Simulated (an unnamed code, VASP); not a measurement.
CF in VASP and in the unnamed code

Contents of INCAR:

```
SYSTEM = CF
  PREC = Accurate
  ENCUT = 520
  EDIFF = 1E-6
  ISMEAR = 0
  SIGMA = 0.1
  LREAL = .FALSE.
  LASPH = .TRUE.
  NELM = 100
  ALGO = Normal
  ISIF = 2
  LWAVE = .FALSE.
  LCHARG = .FALSE.
  LDIPOL = .TRUE.
  IDIPOL = 3
  DIPOL = 0.5 0.5 0.500
  GGA = PE
  IVDW = 12
  NBANDS = 19
```

File KPOINTS:

```
regular mesh
0
G
  9 9 1
  0 0 0
```

Contents of POSCAR:

```
CF
1.0
    2.4821600000      0.0000000000      0.0000000000
   -1.2410800000      2.1496136163      0.0000000000
    0.0000000000      0.0000000000     32.0000000000
C F
2 2
Direct
    0.3333333333      0.6666666667      0.5079166667
    0.6666666667      0.3333333333      0.4920833333
    0.3333333333      0.6666666667      0.5494791667
    0.6666666667      0.3333333333      0.4505208333
```

Input for the unnamed code:

```yaml
crystal:
  lattice:
    - [2.48216, 0.0, 0.0]
    - [-1.24108, 2.1496136163, 0.0]
    - [0.0, 0.0, 32.0]
  atoms:
    - { symbol: C, position: [0.3333333333, 0.6666666667, 0.5079166667] }
    - { symbol: C, position: [0.6666666667, 0.3333333333, 0.4920833333] }
    - { symbol: F, position: [0.3333333333, 0.6666666667, 0.5494791667] }
    - { symbol: F, position: [0.6666666667, 0.3333333333, 0.4505208333] }
  periodic: [true, true, false]
basis:
  ecutwfc: 420
kpoints:
  mp_grid: { grid: [9, 9, 1] }
hamiltonian:
  xc: pbe
  dispersion: d3bj
scf:
  occupations: { method: gaussian, width: 0.1 }
output:
  forces: true
  stress: true
  eigenvalues: true
```

The cell was built by a generator and needn't be a form met in nature.

Alike in both runs: task single point; functional PBE; dispersion D3(BJ); k mesh 9 × 9 × 1; occupations gaussian, width 0.1 eV; no spin polarisation.

|  | VASP | unnamed code |
| --- | --- | --- |
| version | VASP 6.6.1 | unnamed code |
| potentials or method | VASP PAW PBE potentials, release 64 (C, F) | scalar-relativistic, plane waves, PAW |
| plane-wave cutoff (eV) | 520 | 420 |
| valence electrons in the cell | 22 | 22 |

VASP gave:

| Property | Result |
| --- | --- |
| gap on the k mesh at the Fermi level (eV) | 3.16 |
| least direct gap on the mesh (eV) | 3.16 |
| rms of the force components (eV/Å) | 1.096 |

Task: Estimate the unnamed code's values.

Result: gap on the k mesh at the Fermi level (eV): 3.21; least direct gap on the mesh (eV): 3.21; rms of the force components (eV/Å): 0.853.

Atom by atom the forces differ by 0.246 eV/Å (rms over components).
